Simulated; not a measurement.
LaBr4, settings compared

Input:

```yaml
crystal:
  lattice:
    - [0.0, 7.471473, 0.0]
    - [4.294438, -3.735736, 4.843941]
    - [4.619206, 3.735736, -4.843941]
  atoms:
    - { symbol: Br, position: [0.66734, 0.19182, 0.85714] }
    - { symbol: Br, position: [0.33266, 0.80818, 0.14286] }
    - { symbol: Br, position: [0.26673, 0.7441, 0.69806] }
    - { symbol: Br, position: [0.22069, 0.2559, 0.30194] }
    - { symbol: Br, position: [0.73327, 0.2559, 0.30194] }
    - { symbol: Br, position: [0.77931, 0.7441, 0.69806] }
    - { symbol: Br, position: [0.2132, 0.24133, 0.81493] }
    - { symbol: Br, position: [0.7868, 0.75867, 0.18507] }
    - { symbol: La, position: [0.22198, 0.0, 0.0] }
    - { symbol: La, position: [0.77802, 0.0, 0.0] }
  symmetry: { tolerance: 0.0003 }
kpoints:
  mp_grid: { grid: [3, 3, 3], shift: [0, 0, 0] }
magnetization:
  spin_polarized: false
scf:
  occupations: { method: fermi_dirac }
hamiltonian:
  pseudopotentials: { kind: paw }
  xc: pbe
basis:
  ecutwfc: 420
output:
  forces: true
  stress: true
  eigenvalues: true
```

The command:

```bash
dft run input.yaml --threads 1 --pin off --max-ram 2560MiB --backend cpu --events-out ev --progress --plain --runs-dir out
```

Origin of the cell: a known structure type with other elements, at an estimated volume, so it need not be a known compound.

The smearing width isn't typed, so it takes its default of 0.1 eV.

Output of this run (shortened):

```
SCF iter   1: F=—  HF=-34772.850629 eV  Δρ=5.71e-3  dr2=1.83e-1  defer=27
SCF iter   2: F=—  HF=-34772.827476 eV  Δρ=2.71e-3  dr2=5.49e-2  defer=37
SCF iter   3: F=—  HF=-34772.818713 eV  Δρ=1.60e-3  dr2=1.97e-2  defer=37
SCF iter   4: F=—  HF=-34772.815133 eV  Δρ=9.50e-4  dr2=4.58e-3  defer=37
SCF iter   5: F=—  HF=-34772.814219 eV  Δρ=2.23e-4  dr2=3.34e-4  defer=37
SCF iter   6: F=—  HF=-34772.814160 eV  Δρ=8.04e-5  dr2=3.89e-5  defer=37
SCF iter   7: F=—  HF=-34772.814035 eV  Δρ=2.95e-5  dr2=9.40e-6  defer=37
SCF iter   8: F=—  HF=-34772.814033 eV  Δρ=8.89e-6  dr2=8.03e-7  defer=37
SCF iter   9: F=—  HF=-34772.814033 eV  Δρ=3.49e-6  dr2=1.25e-7  defer=37
SCF iter  10: F=-34772.814033 eV  HF=-34772.814033 eV  Δρ=1.03e-6  dr2=5.20e-9
SCF 1 converged in 10 iterations: F = -34772.814033 eV  dr2 = 5.20e-9
SCF converged after 10 iterations
Free energy (F): -34772.814033 eV
Harris-Foulkes:  -34772.814033 eV  (|F-HF|=3.73e-9)
Internal energy: -34772.452748 eV  (E = F + TS)
E sigma→0 (E₀):  -34772.633390 eV
Entropy (-TS):   -0.361285 eV (-36.129 meV/atom)
Fermi energy:    3.143604 eV
--- Per-component energies (eV) ---
  E_band       = -322.898261
  E_kinetic    = 1492.930422
  E_local      = -3615.642062  (includes V_loc(G=0)·N_el)
  E_nonlocal   = 765.425349
  E_hartree    = 1198.792136
  E_xc         = -2405.967952
  E_vxc        = -1138.123476  (∫ρ·V_xc dr)
  E_paw        = -28811.452993  (= ΣΔE_a)
  E_vpaw       = -225.073788  (= ΣTr[D̂ρ^β])
  E_aug_tail   = -0.000002  (compensation charges beyond the density's cutoff)
  E_ewald      = -3396.537644
  E_smearing   = -0.361285  (= −TS)
  Σ components = -34772.814033   (vs F -34772.814033, Δ=0.00e0)
--- Forces (eV/Å), atoms counted from 1 ---
  atom   1  Br     0.345893     0.000000     3.769969
  atom   2  Br    -0.345893    -0.000000    -3.769969
  atom   3  Br    -3.855863     0.238419     0.318698
[… 2 lines left out …]
  atom   6  Br    -3.855863    -0.238419     0.318698
  atom   7  Br     0.345952     0.000000     4.098675
  atom   8  Br    -0.345952    -0.000000    -4.098675
  atom   9  La    -0.000000     0.128509    -0.000000
  atom  10  La     0.000000    -0.128509     0.000000
  max |Σ_I F_I| component: 4.44e-16 eV/Å
--- Stress (GPa, compression-positive) ---
       18.549376      -0.000000      -0.281789
       -0.000000      18.502995      -0.000000
       -0.281789      -0.000000      15.306424
  P = ⅓ Tr σ = 17.4529 GPa (174.529 kbar)
```

The same input was run again with these changes:

1. `hamiltonian.dispersion` default → d3bj
2. `kpoints.mp_grid.grid` [3, 3, 3] → [2, 2, 2]
3. `scf.occupations.method` fermi_dirac → gaussian; `scf.occupations.width` default → 0.005; `hamiltonian.pseudopotentials` { kind: paw } → { kind: nc }

```json
{"run": "base", "end": "converged", "SCF iterations": "10", "P (GPa)": "17.45", "max force component (eV/Å)": "4.099", "moment (μB)": "–", "ΔE(σ→0) (meV/atom)": "0"}
{"run": "1", "end": "converged", "SCF iterations": "10", "P (GPa)": "15.99", "max force component (eV/Å)": "4.108", "moment (μB)": "–", "ΔE(σ→0) (meV/atom)": "–"}
{"run": "2", "end": "converged", "SCF iterations": "9", "P (GPa)": "17.34", "max force component (eV/Å)": "4.059", "moment (μB)": "–", "ΔE(σ→0) (meV/atom)": "-4.79"}
{"run": "3", "end": "converged", "SCF iterations": "12", "P (GPa)": "18.67", "max force component (eV/Å)": "4.317", "moment (μB)": "–", "ΔE(σ→0) (meV/atom)": "–"}
```

Energies are compared only where functional, datasets, charge and starting cell are the same.

Not properties of the system: run 2 (too coarse or loose: `kpoints.mp_grid.grid` = [2, 2, 2]).

Caveats of the base run: no spin-orbit coupling, though heavy elements are present; the k mesh is coarse if the cell is a metal.

Run 3: the cutoff lies below the datasets' advice.

The base run took 14 s on 1 thread of Arm Neoverse V1, with other jobs on the host, peak memory 0.54 GiB, from the program's own first density.
